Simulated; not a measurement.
Structure optimisation: silicon, dhcp

Computed with an electronic-structure code, DFT, BLYP, plane waves (420 eV) with PAW, scalar-relativistic. (PAW data from PBE, frozen cores regenerated.)

k-point mesh 13×13×4, Fermi-Dirac smearing 0.1 eV, no spin polarisation. Cell and atoms relax.

Starting structure:

```
CELL_PARAMETERS angstrom
2.76918 0.00000 0.00000
-1.38459 2.39818 0.00000
0.00000 0.00000 9.04413
ATOMIC_POSITIONS crystal
Si 0.00000 0.00000 0.00000
Si 0.00000 0.00000 0.50000
Si 0.33333 0.66667 0.25000
Si 0.66667 0.33333 0.75000
```

What cell does the relaxation end in?

P6_3/mmc with a = 2.836 Å, c = 9.451 Å (c/a = 3.332); 16.46 Å³ per atom against 15.02 at the start (9.6 %).

How much energy does the relaxation gain?

25.5 meV per atom.

Path of the relaxation (the plane waves are chosen anew near the end, which can shift the energy a little):

```json
{"step": "0", "E − E(final) (meV/atom)": "25.48", "V (Å³/atom)": "15.015", "P (GPa)": "5.95", "max force (eV/Å)": "0.000"}
{"step": "1", "E − E(final) (meV/atom)": "3.22", "V (Å³/atom)": "15.967", "P (GPa)": "1.67", "max force (eV/Å)": "0.000"}
{"step": "2", "E − E(final) (meV/atom)": "0.73", "V (Å³/atom)": "16.374", "P (GPa)": "0.22", "max force (eV/Å)": "0.000"}
{"step": "3", "E − E(final) (meV/atom)": "0.65", "V (Å³/atom)": "16.427", "P (GPa)": "0.06", "max force (eV/Å)": "0.000"}
{"step": "4", "E − E(final) (meV/atom)": "0.65", "V (Å³/atom)": "16.445", "P (GPa)": "0.00", "max force (eV/Å)": "0.000"}
{"step": "5", "E − E(final) (meV/atom)": "0.00", "V (Å³/atom)": "16.445", "P (GPa)": "0.05", "max force (eV/Å)": "0.000"}
{"step": "6", "E − E(final) (meV/atom)": "0.00", "V (Å³/atom)": "16.462", "P (GPa)": "0.00", "max force (eV/Å)": "0.000"}
{"step": "7", "E − E(final) (meV/atom)": "0.00", "V (Å³/atom)": "16.462", "P (GPa)": "0.00", "max force (eV/Å)": "0.000"}
```

The BLYP relaxation behind this (4 atoms in its input) took 12 s on 2 threads (processor not recorded). The program was a development build.
